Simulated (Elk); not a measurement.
## A metal with nuclear charge 44.08 (Ru–Rh)

The nuclei carry fractional charges, and the cell as many electrons: an alchemical model of alloying.

Elk 11.2.3 (with local patches), all-electron APW+lo, PBEsol, scalar-relativistic bands, R·Kmax = 7.5, lmax = 8, energies extrapolated to zero smearing, Fermi–Dirac smearing of 0.082 eV, spheres of 2.35 bohr, meshes bcc 18×18×18, fcc 17×17×17, hcp 16×16×9; all structures at 13.79 Å³/atom, hcp at c/a = 1.62. For eight real non-magnetic metals such differences agreed with a second LAPW code within 2 meV/atom on the same meshes, but the meshes themselves leave up to 10 meV/atom. N(EF) comes from the interpolated density of states. The volume was set, not relaxed.

Question: Which structure is lowest at this volume?

Answer: hcp, 97 meV/atom below fcc:

```tsv
structure	E − E(bcc, no spin) (meV/atom)	N(EF), interpolated DOS (states/eV/atom)
bcc	0.0	1.85
fcc	-533.9	1.08
hcp	-631.0	0.88
```

Timing: 3 timed runs behind this took 26 to 73 s of wall time each, on one thread of Arm Neoverse N1. Launch command: `OMP_NUM_THREADS=1 elk`. The hosts were shared with other jobs.
